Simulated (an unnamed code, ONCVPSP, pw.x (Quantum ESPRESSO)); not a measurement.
## What a changed setting does to a pw.x run (sc Te)

Potential: optimised norm-conserving Vanderbilt (ONCV), ONCVPSP 4.0.1, PBE; core [Kr] 4d10, reference 5s2 5p2; waves: 5s: rc 1.85 bohr, ncon 4, nbas 7, qcut 2.8 1/bohr, 2 projectors, debl 0.5 Ha; 5p: rc 2.05 bohr, ncon 5, nbas 8, qcut 4.4 1/bohr, 2 projectors, debl 1.1 Ha; d scattering state at 0.08 Ha: rc 2.25 bohr, ncon 4, nbas 7, qcut 5 1/bohr, 2 projectors, debl 1.7 Ha; local part: polynomial inside 1.85 bohr (lpopt 5, dvloc0 4 Ha); core correction: polynomial model core, fcfact 0.3. In the s channel the program set the typed energies aside and used -1.202, 0.250 Ha. In the d channel the program set the typed energies aside and used 0.050, 1.750 Ha.

The reference run (k-mesh 10³, cutoffs 85/340 Ry, Fermi–Dirac 0.01 Ry, mixing_beta 0.4, conv_thr 1e-9, no spin) gives -0.27 GPa at 32.928 Å³/atom, where all-electron LAPW gives -0.11 GPa. This run, with its own iteration cap, changes tot_charge to 3, a wrong or extreme entry chosen on purpose.

```
&control
  calculation='scf', prefix='x', pseudo_dir='./', outdir='./tmp', tstress=.true., disk_io='none'
/
&system
  ibrav=0, nat=1, ntyp=1, ecutwfc=85, ecutrho=340, nbnd=10,
  occupations='smearing', smearing='fd', degauss=0.01, tot_charge=3
/
&electrons
  conv_thr=1e-09, mixing_beta=0.4, electron_maxstep=70
/
ATOMIC_SPECIES
Te 1.0 Te.UPF
CELL_PARAMETERS angstrom
  3.20519988 0.00000000 0.00000000
  0.00000000 3.20519988 0.00000000
  0.00000000 0.00000000 3.20519988
ATOMIC_POSITIONS crystal
Te 0.0000 0.0000 0.0000
K_POINTS automatic
10 10 10 0 0 0
```

```bash
pw.x < Te.scf.in > Te.scf.out
```

How does the run end?

It converges in 6 iterations; the free energy moves by -13.50 eV/atom and the pressure by -163.81 GPa. The cell is charged against a uniform background, so energy and pressure depend on the zero of the potential and are not those of the crystal.

```
Message from routine setup:
     using ibrav=0 with symmetry is DISCOURAGED, use correct ibrav instead
     lattice parameter (alat)  =       6.0569  a.u.
     unit-cell volume          =     222.2092 (a.u.)^3
     number of electrons       =         3.00
     number of Kohn-Sham states=           10
     kinetic-energy cutoff     =      85.0000  Ry
     charge density cutoff     =     340.0000  Ry
     scf convergence threshold =      1.0E-09
     Exchange-correlation= PBE
     number of k points=    56  Fermi-Dirac smearing, width (Ry)=  0.0100
     iteration #  1     ecut=    85.00 Ry     beta= 0.40
     total energy              =     -23.26618009 Ry
     estimated scf accuracy    <       0.00066268 Ry
     iteration #  2     ecut=    85.00 Ry     beta= 0.40
     total energy              =     -23.26675920 Ry
     estimated scf accuracy    <       0.00026555 Ry
     iteration #  3     ecut=    85.00 Ry     beta= 0.40
     total energy              =     -23.26682188 Ry
     estimated scf accuracy    <       0.00000030 Ry
     iteration #  4     ecut=    85.00 Ry     beta= 0.40
     total energy              =     -23.26682208 Ry
     estimated scf accuracy    <       0.00000003 Ry
     iteration #  5     ecut=    85.00 Ry     beta= 0.40
     total energy              =     -23.26682209 Ry
     estimated scf accuracy    <          1.2E-09 Ry
     iteration #  6     ecut=    85.00 Ry     beta= 0.40
     the Fermi energy is     3.1854 ev
!    total energy              =     -23.26682209 Ry
     estimated scf accuracy    <          3.7E-10 Ry
     smearing contrib. (-TS)   =      -0.00507422 Ry
     The total energy is F=E-TS. E is the sum of the following terms:
     one-electron contribution =       1.13259146 Ry
     hartree contribution      =       0.40148705 Ry
     xc contribution           =      -7.93210617 Ry
     ewald contribution        =     -16.86372021 Ry
     convergence has been achieved in   6 iterations
          total   stress  (Ry/bohr**3)                   (kbar)     P=    -1640.81
     Message from routine punch:
     Nothing written, as per user request (disk_io='none')
```

The run took about 16 s on one core of a shared host (Intel(R) Xeon(R) Platinum 8259CL CPU @ 2.50GHz, 96 threads, 755 GiB, load 24).

Quantum ESPRESSO was version 7.5.
